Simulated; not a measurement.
**Offsets and T(E) for MoS2/WSe2**

Aim: the band alignment of MoS2/WSe2 and what a thin layer of the second crystal passes. The lead is MoS2 3R layers and the layer set into it WSe2 3R layers, on a common net of side 3.235 Å (+2.1 % and -2.0 % against typed lattice constants near PBE's). Layer spacings come from each crystal relaxed along the normal on that net, and the joins take the mean spacing. The first steps treat the bulk crystals alone.

Method: PBE+D3(BJ) DFT, plane waves, PAW files, in the first sound run; inputs show where later runs differ.

### Step 1. Starting point

The structure is trigonal, space group R3m (No. 160). The conventional cell has a = 3.235 Å, b = 3.235 Å, c = 18.400 Å, α = 90.00°, β = 90.00°, γ = 120.00°. Nearest to S lie 3 Mo at 2.43 Å. Nearest to Mo lie 6 S at 2.43 Å. Nearest to S lie 3 Mo at 2.43 Å. Farther neighbours and most contacts between anions are not listed.

Coordinates:

```cif
data_structure
_symmetry_space_group_name_H-M 'P 1'
_symmetry_Int_Tables_number 1
_cell_length_a 3.2350
_cell_length_b 3.2350
_cell_length_c 18.4000
_cell_angle_alpha 90.000
_cell_angle_beta 90.000
_cell_angle_gamma 120.000
_cell_volume 166.76
loop_
_atom_site_label
_atom_site_type_symbol
_atom_site_fract_x
_atom_site_fract_y
_atom_site_fract_z
_atom_site_occupancy
S1 S 0.33333 0.66667 0.00000 1
Mo2 Mo 0.00000 0.00000 0.08478 1
S3 S 0.33333 0.66667 0.16957 1
S4 S 0.00000 0.00000 0.33333 1
Mo5 Mo 0.66667 0.33333 0.41812 1
S6 S 0.00000 0.00000 0.50290 1
S7 S 0.66667 0.33333 0.66667 1
Mo8 Mo 0.33333 0.66667 0.75145 1
S9 S 0.66667 0.33333 0.83623 1
```

### Step 2. Relaxing along the normal, strain 0.0205, crystal MoS2 3R layers

The crystal is held to the common net and relaxed along the normal.

Contents of input.yaml:

```yaml
crystal:
  lattice:
    - [3.235, 0.0, 0.0]
    - [-1.6175, 2.8015921812, 0.0]
    - [0.0, 0.0, 18.4]
  atoms:
    - { symbol: S, position: [0.3333333333, 0.6666666667, 0.0] }
    - { symbol: Mo, position: [0.0, 0.0, 0.0847826087] }
    - { symbol: S, position: [0.3333333333, 0.6666666667, 0.1695652174] }
    - { symbol: S, position: [0.0, 0.0, 0.3333333333] }
    - { symbol: Mo, position: [0.6666666667, 0.3333333333, 0.418115942] }
    - { symbol: S, position: [0.0, 0.0, 0.5028985507] }
    - { symbol: S, position: [0.6666666667, 0.3333333333, 0.6666666667] }
    - { symbol: Mo, position: [0.3333333333, 0.6666666667, 0.7514492754] }
    - { symbol: S, position: [0.6666666667, 0.3333333333, 0.8362318841] }
kpoints:
  mp_grid: { grid: [8, 8, 2] }
scf:
  occupations: { method: fixed }
  max_iter: 120
hamiltonian:
  xc: pbe
  dispersion: d3bj
output: {}
relax:
  f_tol: 0.01
  max_steps: 40
  cell: { fix: [a, b, angles] }
```

Launch:

```
$ dft run input.yaml --threads 4 --pin off --max-ram 10240MiB --backend cpu --events-out ev --progress --plain --runs-dir out
```

Numbers of over 12 decimals in the logs are rounded to 6 here.

The log of the run:

```text
Engine: dft, x86_64-unknown-linux-gnu
Pseudopotentials: kind: paw
Pseudopotential: S, paw, valence charge 6, recommended cutoff 420 eV (normal), S.paw
Pseudopotential: Mo, paw, valence charge 14, recommended cutoff 420 eV (normal), Mo.paw
Functional definition: PBE
  parameter kappa = 0.804
  parameter beta = 0.066725
  exchange = pbe_x(kappa = kappa, mu = beta*pi^2/3)
  correlation = pbe_c(beta = beta)
Crystal: 9 atoms, lattice volume = 166.762 Å³
Basis set: ecut = 420 eV, 3325 PW (Γ), exchange–correlation on 48×48×250 points (8 copies of the dense FFT grid, shifted against one another)
Bands: 48, of which v1, the nominal top of the filled ones, is band 39 counted from 1 (38 counted from 0)
Symmetry: 18 space group operations
Space group: R3m (ITA 160), of the structure as read, at distance tolerance 5.5e-5 Å
k-points: 20 of 128 (time reversal used)
Non-local potential: S, projectors of the file, l = 0: 2, l = 1: 2, l = 2: 2
Non-local potential: Mo, projectors of the file, l = 0: 3, l = 1: 2, l = 2: 2, l = 3: 1
PAW form: soft (Blöchl's): semilocal exchange-correlation on the pseudo side does not see the compensation charge
PAW one-centre angular grid: S, 110 points (default); XC on 64 Gauss nodes
PAW one-centre angular grid: Mo, 590 points (default); XC on 64 Gauss nodes
Initial density: superposition of atomic densities (neutral atoms: chi_scale 0, normalization atom), corrected by the library's trained network
Initial wavefunctions: pseudopotential atomic-orbital guess
Functional: x = pbe(κ = 0.804, μ = 0.219515), c = pbe(β = 0.066725)
SCF iter   1: F=—  HF=-20291.906460 eV  |F-HF|=—  |Δ(HF+E_count)|=         —  Δρ=5.15e-3  dr2=1.24e-2  ethr=1.77e-3  ⟨swp⟩=5.0  Hψ=3161  notcnv=0  defer=103
preconditioner: auto → Resta (q_TF=auto, 2.404 Å⁻¹)  ε∞=8.8  [insulator: Δε(μ)=0.901 eV  Ē_g=7.544 eV  n_scr=44 (ndim 8)  ℏωp=21.1 eV  f_vac=0.016  ε∞_Penn≈8.8]
SCF iter   2: F=—  HF=-20291.920220 eV  |F-HF|=—  |Δ(HF+E_count)|=   1.38e-2  Δρ=2.96e-3  dr2=3.72e-3  ethr=1.59e-5  ⟨swp⟩=2.0  Hψ=1708  notcnv=0  defer=132
SCF iter   3: F=—  HF=-20291.927144 eV  |F-HF|=—  |Δ(HF+E_count)|=   6.92e-3  Δρ=5.87e-4  dr2=1.38e-3  ethr=4.77e-6  ⟨swp⟩=2.0  Hψ=1433  notcnv=0  defer=132
SCF iter   4: F=—  HF=-20291.927028 eV  |F-HF|=—  |Δ(HF+E_count)|=   1.16e-4  Δρ=1.20e-4  dr2=1.93e-5  ethr=1.77e-6  ⟨swp⟩=2.0  Hψ=1258  notcnv=0  defer=89
SCF iter   5: F=—  HF=-20291.926756 eV  |F-HF|=—  |Δ(HF+E_count)|=   2.72e-4  Δρ=5.01e-5  dr2=5.42e-6  ethr=2.48e-8  ⟨swp⟩=2.0  Hψ=1345  notcnv=0  defer=52
SCF iter   6: F=—  HF=-20291.926759 eV  |F-HF|=—  |Δ(HF+E_count)|=   3.02e-6  Δρ=8.65e-6  dr2=1.48e-7  ethr=6.95e-9  ⟨swp⟩=2.0  Hψ=1321  notcnv=0  defer=52
SCF iter   7: F=-20291.926759 eV  HF=-20291.926759 eV  |F-HF|=7.16e-9  |Δ(HF+E_count)|=   1.25e-7  Δρ=2.19e-6  dr2=1.14e-8  ethr=1.28e-10  ⟨swp⟩=4.0  Hψ=3140  notcnv=0
SCF 1 converged in 7 iterations: F = -20291.926759 eV  dr2 = 1.14e-8
  greatest PAW one-centre occupation: 0.998 electrons in one spin orbital (limit 2), on the Mo atom at site 7 (counted from 0), in its partial waves of l = 0
relax step   1: F+E_penalty+E_count = -20291.92675865 eV  Δ(F+E_penalty+E_count) = +0.000e0 eV  max|allowed force component| = 3.566e-1 eV/Å  Δτ_max = 0.0000 Å  P = -6.662 GPa  Ω = 166.762 Å³  fix = [a, b, alpha, beta, gamma]  reactions: a -7.804, b -7.804 GPa  (7 SCF iters, dr2 threshold 1.00e-7 eV, accepted)
Crystal: 9 atoms, lattice volume = 159.875 Å³
Basis set: ecut = 420 eV, 3179 PW (Γ), exchange–correlation on 48×48×250 points (8 copies of the dense FFT grid, shifted against one another)
Initial density: handed on by an earlier stage of this run
Initial wavefunctions: those handed on with the density
iter 1 solved again at ethr=3.10e-5 eV; its pass at ethr=3.10e-3 eV (dr2=2.41e-2 eV) is discarded
SCF iter   1: F=—  HF=-20291.975580 eV  |F-HF|=—  |Δ(HF+E_count)|=         —  Δρ=4.23e-3  dr2=2.43e-2  ethr=3.10e-5  ⟨swp⟩=2.6  Hψ=4335  notcnv=0  defer=54
automatic band count: iteration 1 solves 44 bands in place of 48: the levels show a gap, and the empty bands left out lie too high to hold charge; the band table lists the bands solved (type scf.n_extra_bands for more)
preconditioner: auto → Resta (q_TF=auto, 2.421 Å⁻¹)  ε∞=9.8  [insulator: Δε(μ)=0.581 eV  Ē_g=7.293 eV  n_scr=42 (ndim 8)  ℏωp=21.6 eV  f_vac=0.006  ε∞_Penn≈9.8]
SCF iter   2: F=—  HF=-20291.972432 eV  |F-HF|=—  |Δ(HF+E_count)|=   3.15e-3  Δρ=2.21e-3  dr2=5.81e-3  ethr=3.10e-5  ⟨swp⟩=2.1  Hψ=1281  notcnv=0  defer=54
SCF iter   3: F=—  HF=-20291.972119 eV  |F-HF|=—  |Δ(HF+E_count)|=   3.13e-4  Δρ=1.10e-3  dr2=1.53e-3  ethr=7.45e-6  ⟨swp⟩=2.2  Hψ=1179  notcnv=0  defer=55
SCF iter   4: F=—  HF=-20291.972278 eV  |F-HF|=—  |Δ(HF+E_count)|=   1.59e-4  Δρ=1.80e-4  dr2=7.48e-5  ethr=1.96e-6  ⟨swp⟩=2.1  Hψ=1359  notcnv=0  defer=43
SCF iter   5: F=—  HF=-20291.972071 eV  |F-HF|=—  |Δ(HF+E_count)|=   2.07e-4  Δρ=5.02e-5  dr2=1.14e-5  ethr=9.59e-8  ⟨swp⟩=2.0  Hψ=1385  notcnv=0  defer=34
SCF iter   6: F=-20291.972077 eV  HF=-20291.972077 eV  |F-HF|=7.67e-8  |Δ(HF+E_count)|=   5.70e-6  Δρ=1.15e-5  dr2=3.11e-7  ethr=1.15e-9  ⟨swp⟩=4.0  Hψ=3688  notcnv=0
SCF 2 converged in 6 iterations: F = -20291.972077 eV  dr2 = 3.11e-7
relax step   2: F+E_penalty+E_count = -20291.97207713 eV  Δ(F+E_penalty+E_count) = -4.532e-2 eV  max|allowed force component| = 1.629e-1 eV/Å  Δτ_max = 0.0337 Å  P = -3.596 GPa  Ω = 159.875 Å³  energy of the carried Pulay correction = +7.310e-4 eV  fix = [a, b, alpha, beta, gamma]  reactions: a -6.217, b -6.217 GPa  (6 SCF iters, dr2 threshold 9.00e-7 eV, accepted)
Crystal: 9 atoms, lattice volume = 160.925 Å³
iter 1 solved again at ethr=7.14e-7 eV; its pass at ethr=3.10e-3 eV (dr2=5.57e-4 eV) is discarded
SCF iter   1: F=—  HF=-20291.976860 eV  |F-HF|=—  |Δ(HF+E_count)|=         —  Δρ=5.77e-4  dr2=4.90e-4  ethr=7.14e-7  ⟨swp⟩=3.2  Hψ=4119  notcnv=0  defer=52
automatic band count: iteration 1 solves 44 bands in place of 48: the levels show a gap, and the empty bands left out lie too high to hold charge; the band table lists the bands solved (type scf.n_extra_bands for more)
preconditioner: auto → Resta (q_TF=auto, 2.418 Å⁻¹)  ε∞=9.8  [insulator: Δε(μ)=0.649 eV  Ē_g=7.242 eV  n_scr=42 (ndim 8)  ℏωp=21.5 eV  f_vac=0.010  ε∞_Penn≈9.8]
SCF iter   2: F=—  HF=-20291.976748 eV  |F-HF|=—  |Δ(HF+E_count)|=   1.12e-4  Δρ=3.24e-4  dr2=1.41e-4  ethr=6.28e-7  ⟨swp⟩=2.5  Hψ=1341  notcnv=0  defer=52
SCF iter   3: F=—  HF=-20291.976737 eV  |F-HF|=—  |Δ(HF+E_count)|=   1.17e-5  Δρ=1.42e-4  dr2=5.48e-5  ethr=1.81e-7  ⟨swp⟩=2.0  Hψ=1282  notcnv=0  defer=52
SCF iter   4: F=—  HF=-20291.976732 eV  |F-HF|=—  |Δ(HF+E_count)|=   4.97e-6  Δρ=3.19e-5  dr2=1.62e-6  ethr=7.03e-8  ⟨swp⟩=2.1  Hψ=1272  notcnv=0  defer=52
SCF iter   5: F=-20291.976733 eV  HF=-20291.976733 eV  |F-HF|=7.74e-8  |Δ(HF+E_count)|=   1.47e-6  Δρ=6.88e-6  dr2=1.37e-7  ethr=1.15e-9  ⟨swp⟩=5.0  Hψ=3166  notcnv=0
SCF 3 converged in 5 iterations: F = -20291.976733 eV  dr2 = 1.37e-7
relax step   3: F+E_penalty+E_count = -20291.97673324 eV  Δ(F+E_penalty+E_count) = -4.656e-3 eV  max|allowed force component| = 1.969e-2 eV/Å  Δτ_max = 0.0001 Å  P = -4.578 GPa  Ω = 160.925 Å³  energy of the carried Pulay correction = +6.175e-4 eV  fix = [a, b, alpha, beta, gamma]  reactions: a -6.771, b -6.771 GPa  (5 SCF iters, dr2 threshold 9.00e-7 eV, accepted)
[...]
relax step   4: F+E_penalty+E_count = -20291.97681059 eV  Δ(F+E_penalty+E_count) = -7.735e-5 eV  max|allowed force component| = 2.379e-4 eV/Å  Δτ_max = 0.0002 Å  P = -4.476 GPa  Ω = 160.830 Å³  energy of the carried Pulay correction = +6.278e-4 eV  fix = [a, b, alpha, beta, gamma]  reactions: a -6.713, b -6.713 GPa  (4 SCF iters, dr2 threshold 9.23e-8 eV, accepted)
Basis set: ecut = 420 eV, 3179 PW (Γ), exchange–correlation on 48×48×240 points (8 copies of the dense FFT grid, shifted against one another)
Initial wavefunctions: pseudopotential atomic-orbital guess (no wavefunctions were taken with the density)
iter 1 solved again at ethr=7.80e-8 eV; its pass at ethr=3.10e-3 eV (dr2=6.08e-5 eV) is discarded
SCF iter   1: F=—  HF=-20291.976396 eV  |F-HF|=—  |Δ(HF+E_count)|=         —  Δρ=5.91e-5  dr2=7.73e-7  ethr=7.80e-8  ⟨swp⟩=3.6  Hψ=5887  notcnv=0  defer=134
preconditioner: auto → Resta (q_TF=auto, 2.418 Å⁻¹)  ε∞=8.9  [insulator: Δε(μ)=0.643 eV  Ē_g=7.644 eV  n_scr=42 (ndim 8)  ℏωp=21.5 eV  f_vac=0.009  ε∞_Penn≈8.9]
SCF iter   2: F=—  HF=-20291.976169 eV  |F-HF|=—  |Δ(HF+E_count)|=   2.27e-4  Δρ=3.04e-5  dr2=1.93e-7  ethr=9.91e-10  ⟨swp⟩=2.4  Hψ=1583  notcnv=0  defer=107
SCF iter   3: F=—  HF=-20291.976169 eV  |F-HF|=—  |Δ(HF+E_count)|=   2.08e-7  Δρ=2.12e-6  dr2=4.57e-9  ethr=2.47e-10  ⟨swp⟩=2.0  Hψ=1643  notcnv=0  defer=107
SCF iter   4: F=—  HF=-20291.976169 eV  |F-HF|=—  |Δ(HF+E_count)|=  9.71e-10  Δρ=9.55e-7  dr2=2.20e-9  ethr=5.85e-12  ⟨swp⟩=2.1  Hψ=1377  notcnv=0  defer=107
SCF iter   5: F=-20291.976169 eV  HF=-20291.976169 eV  |F-HF|=7.28e-12  |Δ(HF+E_count)|=  1.89e-10  Δρ=2.58e-7  dr2=8.00e-11  ethr=1.00e-12  ⟨swp⟩=3.4  Hψ=3796  notcnv=0
SCF 5 converged in 5 iterations: F = -20291.976169 eV  dr2 = 8.00e-11
relax step   5: F+E_penalty+E_count = -20291.97616929 eV  Δ(F+E_penalty+E_count) = +6.413e-4 eV  max|allowed force component| = 2.909e-4 eV/Å  Δτ_max = 0.0000 Å  P = -4.476 GPa  Ω = 160.830 Å³  fix = [a, b, alpha, beta, gamma]  reactions: a -6.713, b -6.713 GPa  stress off target by 1.47e-3 GPa on what of the cell is left free  SCF on the basis re-selected at this cell (its energy is not comparable with the rows above)  (5 SCF iters)
basis re-selected at this cell: Δ(F+E_penalty+E_count) = +6.413e-4 eV, ΔP = +0.001 GPa vs the last step (what re-selecting the basis moved, of the pressure what is left beyond the Pulay correction that the steps carried, after the strain that the cell walked since its last selection, with what the two solves' SCF thresholds leave and, on support functions, any second-order correction that the steps lacked; it is no measure of the basis error at this ecutwfc). The dense FFT grid was sized anew with the basis: this SCF ran on 24×24×120 points, the steps before it on 24×24×125, so part of this shift can come from that change (see relax.cell in the input reference). [rest of the remark cut]
SCF converged after 5 iterations
Free energy (F): -20291.976169 eV
Harris-Foulkes:  -20291.976169 eV  (|F-HF|=7.28e-12)
Internal energy: -20291.976169 eV  (E = F + TS)
E sigma→0 (E₀):  -20291.976169 eV
Fermi energy:    11.220013 eV
--- Per-component energies (eV) ---
  E_band       = -466.350599
  E_kinetic    = 1963.595091
  E_local      = -5521.568863  (includes V_loc(G=0)·N_el)
  E_nonlocal   = 597.550647
  E_hartree    = 2083.409128
  E_xc         = -1133.967994
  E_vxc        = -1212.988053  (∫ρ·V_xc dr)
  E_paw        = -13204.368684  (= ΣΔE_a)
  E_vpaw       = -459.757935  (= ΣTr[D̂ρ^β])
  E_aug_tail   = 0.000139  (compensation charges beyond the density's cutoff)
  E_ewald      = -5072.812462
  E_disp       = -3.813171  (pairwise vdW)
  E_smearing   = -0.000000  (= −TS)
  E_closure    = 0.000000  (closes the sum)
  Σ components = -20291.976169   (vs F -20291.976169, Δ=0.00e0)
--- Forces (eV/Å), atoms counted from 1 ---
  atom   1  S     -0.00000000     0.00000000    -0.00012809
  atom   2  Mo     0.00000000     0.00000000    -0.00016363
  atom   3  S     -0.00000000     0.00000000     0.00029051
  atom   4  S      0.00000000     0.00000000    -0.00012809
  atom   5  Mo     0.00000000     0.00000000    -0.00016363
  atom   6  S      0.00000000     0.00000000     0.00029051
  atom   7  S     -0.00000000     0.00000000    -0.00012809
  atom   8  Mo    -0.00000000     0.00000000    -0.00016363
  atom   9  S      0.00000000     0.00000000     0.00029051
  max |Σ_I F_I| component: 3.62e-6 eV/Å
--- Stress (GPa, compression-positive) ---
       -6.712725      -0.000000       0.000000
       -0.000000      -6.712725       0.000000
       -0.000000       0.000000      -0.001472
  P = ⅓ Tr σ = -4.4756 GPa (-44.756 kbar)
--- Relaxed structure (4 steps of the walk, 4 accepted, 1 SCFs on fresh bases) ---
  F+E_penalty+E_count = -20291.97616929 eV   max|allowed force component| = 2.909e-4 eV/Å   (the final SCF, on the basis selected at the relaxed cell)
  cell:  # Å, volume = 160.8298 Å³
    - [3.235000, 0, 0]
    - [-1.617500, 2.801592, 0]
    - [0, 0, 17.745465]
  atoms:
    - { symbol: S, position: [0.333333, 0.666667, -0.00180477] }
    - { symbol: Mo, position: [0, 0, 0.084755] }
    - { symbol: S, position: [0.333333, 0.666667, 0.171397] }
    - { symbol: S, position: [0, 0, 0.331529] }
    - { symbol: Mo, position: [0.666667, 0.333333, 0.418089] }
    - { symbol: S, position: [0, 0, 0.504730] }
    - { symbol: S, position: [0.666667, 0.333333, 0.664862] }
    - { symbol: Mo, position: [0.333333, 0.666667, 0.751422] }
    - { symbol: S, position: [0.666667, 0.333333, 0.838064] }
```

Elapsed: 7.9 s, on 4 threads of Intel Xeon Platinum 8488C (Sapphire Rapids), shared host; peak memory 0.61 GiB.

Relaxation path:

| step | energy less that of the first step (eV) | largest force component (eV/Å) | pressure (GPa) | volume (Å³) |
| --- | --- | --- | --- | --- |
| 1 | 0.0000 | 0.3566 | -6.66 | 166.76 |
| 2 | -0.0453 | 0.1629 | -3.60 | 159.88 |
| 3 | -0.0500 | 0.0197 | -4.58 | 160.93 |
| 4 | -0.0501 | 0.0002 | -4.48 | 160.83 |
| 5* | -0.0494 | 0.0003 | -4.48 | 160.83 |

Relaxation steps marked * repeat the geometry before them on a plane-wave basis chosen anew for their cell, so energy and pressure can jump there.

The run keeps the 18 symmetry operations that it works with, so distortions that break them were not tested.

| conventional cell, symmetrised | before | after | change |
| --- | --- | --- | --- |
| a (Å) | 3.235 | 3.235 | -0.0 % |
| b (Å) | 3.235 | 3.235 | -0.0 % |
| c (Å) | 18.400 | 17.745 | -3.6 % |
| volume (Å³/atom) | 18.53 | 17.87 | -3.6 % |

The atoms that moved most (Å, as changes of fractional coordinates times the final cell):

| atom | dx | dy | dz | length |
| --- | --- | --- | --- | --- |
| S3 | 0.000 | 0.000 | 0.033 | 0.033 |
| S6 | 0.000 | 0.000 | 0.033 | 0.033 |
| S9 | 0.000 | 0.000 | 0.033 | 0.033 |
| S7 | 0.000 | 0.000 | -0.032 | 0.032 |
| S4 | 0.000 | 0.000 | -0.032 | 0.032 |
| S1 | 0.000 | 0.000 | -0.032 | 0.032 |

This step gave:

- free energy: -20291.9762 eV
- Fermi energy: 11.22 eV
- pressure: -4.476 GPa

The relaxation ends with a largest force component of 2.9e-4 eV/Å.

### Step 3. Band edges, strain 0.0205, crystal MoS2 3R layers

This step: PBE DFT, plane waves, PAW files.

The band edges of this cell are searched, off the mesh as well.

Contents of input.yaml:

```yaml
crystal:
  lattice:
    - [3.235, 0.0, 0.0]
    - [-1.6175, 2.8015921812, 0.0]
    - [0.0, 0.0, 17.7454646087]
  atoms:
    - { symbol: S, position: [0.3333333333, 0.6666666667, -0.0018047662] }
    - { symbol: Mo, position: [0.0, 0.0, 0.0847554941] }
    - { symbol: S, position: [0.3333333333, 0.6666666667, 0.1713970983] }
    - { symbol: S, position: [0.0, 0.0, 0.3315285671] }
    - { symbol: Mo, position: [0.6666666667, 0.3333333333, 0.4180888274] }
    - { symbol: S, position: [0.0, 0.0, 0.5047304316] }
    - { symbol: S, position: [0.6666666667, 0.3333333333, 0.6648619004] }
    - { symbol: Mo, position: [0.3333333333, 0.6666666667, 0.7514221607] }
    - { symbol: S, position: [0.6666666667, 0.3333333333, 0.8380637649] }
kpoints:
  mp_grid: { grid: [12, 12, 2] }
  band_path: { path: [VBM, CBM], npoints: 24 }
scf:
  occupations: { method: fixed }
  max_iter: 120
hamiltonian:
  xc: pbe
output:
  eigenvalues: true
checkpoint:
  write: MoS2.run
  compress: false
  write_wavefunctions: false
```

The log of the run:

```text
[...]
Crystal: 9 atoms, lattice volume = 160.830 Å³
Basis set: ecut = 420 eV, 3179 PW (Γ)
Bands: 48, of which v1, the nominal top of the filled ones, is band 39 counted from 1 (38 counted from 0)
Symmetry: 18 space group operations
[...]
k-points: 38 of 288 (time reversal used)
[...]
SCF iter   1: F=—  HF=-20288.144513 eV  |F-HF|=—  |Δ(HF+E_count)|=         —  Δρ=5.33e-3  dr2=1.63e-2  ethr=1.77e-3  ⟨swp⟩=5.0  Hψ=6008  notcnv=0  defer=206
[...]
SCF iter   7: F=-20288.163357 eV  HF=-20288.163357 eV  |F-HF|=8.11e-9  |Δ(HF+E_count)|=   1.57e-7  Δρ=2.44e-6  dr2=1.45e-8  ethr=1.28e-10  ⟨swp⟩=8.8  Hψ=5880  notcnv=0
SCF 1 converged in 7 iterations: F = -20288.163357 eV  dr2 = 1.45e-8
[...]
NSCF: frozen V_eff on 34 k-points
[...]
SCF converged after 7 iterations
Free energy (F): -20288.163357 eV
[...]
Internal energy: -20288.163357 eV  (E = F + TS)
E sigma→0 (E₀):  -20288.163357 eV
Fermi energy:    11.220077 eV
[...]
--- Band table (eV; the first three rows and the last of 38) ---
  k-point 0: bands = [... 35 lower, 10.0199, 10.2552, 11.1265, 11.1265, 12.7864, 12.7864, 12.8813, 12.8813, ... 5 higher]
  k-point 1: bands = [... 35 lower, 9.1700, 10.8000, 10.8000, 11.2201, 12.8139, 12.8139, 12.8139, 12.8139, ... 5 higher]
  k-point 2: bands = [... 35 lower, 10.0074, 10.2589, 10.8790, 10.8894, 12.7598, 12.7764, 12.8055, 12.9264, ... 5 higher]
  k-point 37: bands = [... 35 lower, 8.2940, 10.1944, 10.1944, 10.1944, 11.6805, 11.6805, 11.6805, 13.2320, ... 5 higher]
```

The job ended after 11 s (4 threads; peak memory 0.62 GiB).

In the SCF lines HF is the Harris–Foulkes energy and dr2 the Hartree energy of the density residual, in eV; the loop may stop once dr2 is under the threshold and the program's other checks hold. Hψ counts applications of the Hamiltonian.

This step gave:

| Property | Result |
| --- | --- |
| free energy | -20288.1634 eV |
| gap on the k-mesh | 0.4604 eV |
| gap on path | 0.4604 eV, by band count; negative where bands overlap |
| edge places on path | 0, 1.295 1/A along the path |

Electronic bands along the path, in eV, zero at the Fermi level (highest filled level under fixed occupations); v1 is the highest filled band, c1 the lowest empty one:

| point | v4 | v3 | v2 | v1 | c1 | c2 | c3 | c4 |
| --- | --- | --- | --- | --- | --- | --- | --- | --- |
| VBM | -2.05 | -0.42 | -0.42 | 0.00 | 1.59 | 1.59 | 1.59 | 1.59 |
| halfway | -1.88 | -1.79 | -1.71 | -1.71 | 0.89 | 0.89 | 1.10 | 1.34 |
| CBM | -2.93 | -1.03 | -1.03 | -1.03 | 0.46 | 0.46 | 0.46 | 2.01 |

The searched edges give 0.460 eV, as on the mesh.

[end of part 1 of 5]

[Logs are printed without paths, hosts, clocks, repeated set-up lines and the standing remarks that a program may print on its own settings, such as how far it seeks lower states.]

[Hosts, paths, dates, database ids (printed as entryN), source tags and the programs' standing remarks are cut or masked in the printed files.]
